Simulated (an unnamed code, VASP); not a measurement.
# ZnSe in VASP and in the unnamed code

Contents of INCAR:

```
  PREC = Accurate
  ENCUT = 520
  EDIFF = 1E-6
  ISMEAR = 0
  SIGMA = 0.02
  LREAL = False
  LASPH = True
  NELM = 100
  ALGO = Normal
  ISIF = 2
  LWAVE = False
  LCHARG = False
  GGA = PE
  IBRION = 2
  NSW = 60
  EDIFFG = -0.002
```

Contents of KPOINTS:

```
regular mesh
0
Gamma
  9 9 9
```

POSCAR

```
ZnSe
1.0
    0.0477738634      2.8998735091      2.8998735091
    2.8998735091      0.0477738634      2.8998735091
    2.8998735091      2.8998735091      0.0477738634
Zn Se
1 1
Direct
    0.0000000000      0.0000000000      0.0000000000
    0.2500000000      0.2500000000      0.2500000000
```

Input for the unnamed code:

```yaml
crystal:
  lattice:
    - [0.0477738634, 2.8998735091, 2.8998735091]
    - [2.8998735091, 0.0477738634, 2.8998735091]
    - [2.8998735091, 2.8998735091, 0.0477738634]
  atoms:
    - { symbol: Zn, position: [0.0, 0.0, 0.0] }
    - { symbol: Se, position: [0.25, 0.25, 0.25] }
basis:
  ecutwfc: 420
kpoints:
  mp_grid: { grid: [9, 9, 9] }
hamiltonian:
  xc: pbe
scf:
  occupations: { method: gaussian, width: 0.02 }
output:
  forces: true
  stress: true
  eigenvalues: true
relax:
  adjacent_minimum: "off"
  f_tol: 0.002
  max_steps: 40
```

Change from the starting cell: strained cell.

Alike in both runs: task relaxation of the atoms; functional PBE; k mesh 9 × 9 × 9; occupations gaussian, width 0.02 eV; no spin polarisation.

|  | VASP | unnamed code |
| --- | --- | --- |
| version | VASP 6.6.1 | unnamed code |
| potentials or method | VASP PAW PBE potentials, release 64 (Zn, Se) | scalar-relativistic, plane waves, PAW |
| plane-wave cutoff (eV) | 520 | 420 |
| valence electrons in the cell | 18 | 28 |

|  | VASP | unnamed code | unnamed code less VASP |
| --- | --- | --- | --- |
| gap on the k mesh at the Fermi level, each at its own relaxed structure (eV) | 1.06 | 1.06 | -0.001 |

The two sets of potentials don't hold the same shells in valence. The unnamed code warned: «stress_scf_threshold_loose».

Time and hardware:

|  | VASP | unnamed code |
| --- | --- | --- |
| wall time | not given | 4.8 s |
| run on | 1 core | 4 threads |
| processor | Intel Xeon 6975P-C (Granite Rapids) | Intel Xeon Platinum 8488C (Sapphire Rapids) |
| launch command | `mpirun -np 1 vasp_std > vasp.out` | `dft run input.yaml --threads 4 --pin off --max-ram 8192MiB --backend cpu --events-out ev --progress --plain --runs-dir out` |

Each run was timed once on a shared host, so it is rough. The unnamed code's time covers its whole relaxation, of 4 steps. The unnamed code was a development build.
